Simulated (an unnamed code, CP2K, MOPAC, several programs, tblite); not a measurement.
Energy against volume for CaCl2 (fluorite), at fixed shape and fractional coordinates, computed by several methods (PBE and r2SCAN, where shown, with plane waves in the unnamed code); the cell shown is that of r2SCAN. It is cubic, Fm-3m (No. 225); conventional cell a = 6.701 Å, 25.07 Å³ an atom. Ca is surrounded by 8 Cl at 2.90 Å; Cl is surrounded by 4 Ca at 2.90 Å. These are computed values for a spin-unpolarised cell that may be hypothetical; none is a measurement. Energies count from each curve's lowest point; fits are third-order Birch-Murnaghan.

```cif
data_structure
_symmetry_space_group_name_H-M 'P 1'
_symmetry_Int_Tables_number 1
_cell_length_a 4.7382
_cell_length_b 4.7382
_cell_length_c 4.7382
_cell_angle_alpha 60.000
_cell_angle_beta 60.000
_cell_angle_gamma 60.000
_cell_volume 75.22
loop_
_atom_site_label
_atom_site_type_symbol
_atom_site_fract_x
_atom_site_fract_y
_atom_site_fract_z
_atom_site_occupancy
Ca1 Ca 0.00000 0.00000 0.00000 1
Cl1 Cl 0.25000 0.25000 0.25000 1
Cl2 Cl 0.75000 0.75000 0.75000 1
```

PM7 (MOPAC), on the shape of the cell shown, as a cluster of 96 atoms at the zone centre:
```csv
V (Å³/atom),E (meV/atom)
22.064,0.00
23.568,66.21
25.072,147.88
26.577,238.68
28.081,345.71
```
The lowest point is an end point, so the minimum isn't bracketed.

r2SCAN, on the shape of its own relaxed cell:
```csv
V (Å³/atom),E (meV/atom)
23.568,13.55
24.320,3.20
25.072,0.00
25.825,2.88
26.577,10.93
```
V₀ = 25.07 Å³ an atom and B₀ = 43 GPa.

light PBE (260 eV, its own mesh), on the shape of the cell shown:
```tsv
V (Å³/atom)	E (meV/atom)
23.067	34.20
24.070	9.80
25.072	0.43
26.075	0.00
27.078	5.04
28.081	21.33
```
The points scatter about a smooth fit, as a low cutoff and a light mesh can make them, so no fit is quoted.

GFN1-xTB (tblite), on the shape of the cell shown, as a cluster of 96 atoms at the zone centre:
```
V (Å³/atom)  E (meV/atom)
     22.064          0.00
     23.568         14.75
     25.072         48.73
     26.577         95.97
     28.081        152.39
```
The lowest point is an end point, so the minimum isn't bracketed.

PBE/SZV (CP2K), on the shape of the cell shown:
```tsv
V (Å³/atom)	E (meV/atom)
22.064	283.05
23.568	148.49
25.072	64.92
26.577	18.70
28.081	0.00
```
The lowest point is an end point, so the minimum isn't bracketed.

Wall-clock times, where recorded: PBE single point in the unnamed code (6 runs, 3 atoms), 0.34 to 0.47 s each on 2 threads; r2SCAN single point in the unnamed code (5 runs, 3 atoms), 2 to 2.1 s each on 2 threads. They ran on Arm Neoverse V1. The times give a sense of scale, and aren't a controlled comparison. The hosts were shared with other jobs. The unnamed code was a development build.
